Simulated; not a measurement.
A series in volume ratio on LaPd₃

Plane-wave density functional theory, PAW datasets, Gaussian smearing 0.05 eV: equation of state, the given zero-pressure cell scaled in volume with shape and atoms relaxed. The results are calculated, by an electronic-structure code.

The cell before it is scaled or strained (space group Pm-3m, No. 221):
```
CELL_PARAMETERS angstrom
4.09430 0.00000 0.00000
0.00000 4.09430 0.00000
0.00000 0.00000 4.09430
ATOMIC_POSITIONS crystal
La 0.00000 0.00000 0.00000
Pd 0.00000 0.50000 0.50000
Pd 0.50000 0.50000 0.00000
Pd 0.50000 0.00000 0.50000
```

Settings of every row: functional PBEsol; exact exchange fraction 0; fraction rule fixed; exchange screening 0 Å⁻¹; dispersion D3(BJ); spin treatment none; moment partition spheres; spin axis none; wave cutoff 420 eV; k mesh 6x6x6.

Atom hubbard u: 0 on all atoms.

Limits: no spin-orbit coupling, which matters for these elements.

```csv
row,volume ratio,V (Å³/atom),energy above given cell (meV per atom),pressure (GPa)
1,0.96,16.472,13.99,6.66
2,0.98,16.815,?,?
3,1,17.158,0,0.07
4,1.02,17.501,2.81,-2.69
5,1.04,17.844,11.19,-5.14
```

Question: what energy above given cell and pressure should row 2 give?

Worked fit of energy above given cell. Take u = (V_r/V)^(2/3) − 1 with V_r = 17.33 Å³ an atom, which is twice the finite (Eulerian) strain; such expansions in the strain, on which the Birch-Murnaghan equation of state is built, carry the rest volume and the bulk modulus. The shown rows have u = 0.03443, 0.00667, -0.00652, -0.0193. Least squares give energy above given cell = 0.66 − 211.03 × u + 17370.5 × u² meV per atom; a straight line predicts inner rows, each left out in turn, worse (root mean square 7.7 against 0.072 meV per atom). The rows lie off it by 0.00, -0.03, 0.04, -0.01. Its lowest point lies at u = 0.0061, or V = 17.17 Å³ an atom, and the curvature there gives the bulk modulus with shape and atoms relaxed, B = (4/9)(1 + u)² E″(u)/V = 146 GPa. The withheld row has u = 0.02032, so the fit gives 0.66 − 211.03 × (0.02032) + 17370.5 × (0.02032)² = 3.54 meV per atom.

The calculation gave 3.45 meV per atom. The fit lies 0.09 meV per atom (2.6 % of the value, 0.64 % of the column's range) above it; its largest miss of a shown row is 0.04 meV per atom.

Worked fit of pressure. Take u = (V_r/V)^(2/3) − 1 with V_r = 17.33 Å³ an atom, which is twice the finite (Eulerian) strain; such expansions in the strain, on which the Birch-Murnaghan equation of state is built, carry the rest volume and the bulk modulus. The shown rows have u = 0.03443, 0.00667, -0.00652, -0.0193. Least squares give pressure = −1.356 + 209.26 × u + 683.7 × u² GPa; a straight line predicts inner rows, each left out in turn, worse (root mean square 0.3 against 0.0018 GPa). All shown rows lie on it to the printed digit. The pressure vanishes at u = 0.0063, or V = 17.17 Å³ an atom, and there the bulk modulus with shape and atoms relaxed is B = −V dP/dV = (2/3)(1 + u) dP/du = 146 GPa. The withheld row has u = 0.02032, so the fit gives −1.356 + 209.26 × (0.02032) + 683.7 × (0.02032)² = 3.18 GPa.

The calculation gave 3.18 GPa. The fit meets it to the printed digit.

Run times: 5 of the runs behind this (inputs of 4 atoms) took 1 to 1.1 s of wall time each (median 1.1 s), on 4 threads of Arm Neoverse V1. Launch command: `dft run input.yaml --threads 4 --pin off --max-ram 6144MiB --backend cpu --events-out ev --progress --plain --runs-dir out`. The hosts were shared with other jobs. The program was a development build.
